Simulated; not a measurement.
# ZrMn₂N₂ (Immm) at 2 levels of theory

One geometry, relaxed with PBE; plane waves with PAW potentials, scalar-relativistic. Collinear spin, ending at 4.7 μB a primitive cell. Gaps are the least over mesh and band path; pressure is positive in compression.

```xyz
5
Lattice="-1.5414 1.9293 4.8392 1.5414 -1.9293 4.8392 1.5414 1.9293 -4.8392" Properties=species:S:1:pos:R:3 pbc="T T T"
Zr    0.0000    0.0000    0.0000
Mn    0.0000    0.0000    6.7354
Mn    0.0000    0.0000    2.9429
N     1.5414    0.0000    1.6074
N     0.0000    1.9293    3.2317
```

| level | cutoff (eV) | k mesh | gap (eV) | pressure (GPa) | largest moment (μB) |
| --- | --- | --- | --- | --- | --- |
| PBE | 420 | 12×12×12 | 0 | 0.0 | 2.10 |

What comes out on the same cell with r2SCAN?

```tsv
level	cutoff (eV)	k mesh	gap (eV)	pressure (GPa)	largest moment (μB)
r2SCAN	500	12×12×12	0	6.3	2.73
```

The state reached may not be the lowest one. Moments started parallel, and an antiferromagnetic order may lie lower.

The structure comes from a proposed guess; another structure or a mixture of phases may lie lower.

Time and hardware: 4 of the runs behind this (inputs of 5 atoms) needed 62 s to 10 min of wall time each, on one thread of Arm Neoverse V1. Of these: PBE cell relaxation (2 runs), 62 s to 10 min each; r2SCAN single point, 9.6 min. This isn't a like-for-like benchmark. The hosts were shared, and the program was a development build.
